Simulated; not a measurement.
Pd3PtSe8 (C2/m)

All numbers below come from DFT PBE, scalar-relativistic, plane waves, PAW.

Cutoff 420 eV; k points 6×6×6 on the computed 12-atom cell (Γ-centred); Gaussian smearing, width 0.10 eV; no spin polarisation.

The structure is relaxed at this level of theory with its symmetry kept, and needn't be the ground state of this composition.

```
CELL_PARAMETERS angstrom
5.01299 -3.79593 0.00126
5.01299 3.79593 0.00126
0.00140 0.00000 6.58346
ATOMIC_POSITIONS crystal
Pd 0.00000 0.00000 0.00000
Pd 0.74947 0.25053 0.50000
Pd 0.25053 0.74947 0.50000
Pt 0.50000 0.50000 0.00000
Se 0.62791 0.62791 0.66826
Se 0.38132 0.87816 0.16488
Se 0.12753 0.12753 0.66820
Se 0.87816 0.38132 0.16488
Se 0.12184 0.61868 0.83512
Se 0.87247 0.87247 0.33180
Se 0.61868 0.12184 0.83512
Se 0.37209 0.37209 0.33174
```

* Space group: C2/m (No. 12)
* Volume per atom: 20.88 Å³
* Formation energy from the elements' standard states (uncorrected): -0.305 eV/atom
* Kohn–Sham band gap: none (metal)
* Density of states at the Fermi level: 4.6 states/eV per cell
* Orbital (Löwdin) character within 0.5 eV of the Fermi level: Se 4p 69 %, Pd 4d 20 %

Spin-orbit coupling is left out, which matters for the bands of heavy elements. The cell holds layers, chains or molecules and no dispersion correction was added, so their binding is poorly described.

The cell was found from a structure generator's guess, not taken from experiment. Löwdin shares on free-atom orbitals overweight diffuse shells.

Wall-clock times with 12 atoms in the input, where recorded: PBE cell relaxation, 2 min; PBE single point, 3.5 min. They ran on 4 threads of Intel Xeon at 2.5 GHz (Skylake/Cascade Lake). Launch command: `dft run input.yaml --threads 4 --pin off --max-ram 8192MiB --backend cpu --events-out ev --progress --plain --runs-dir out`. This isn't a like-for-like benchmark. The hosts were shared, and the program was a development build.
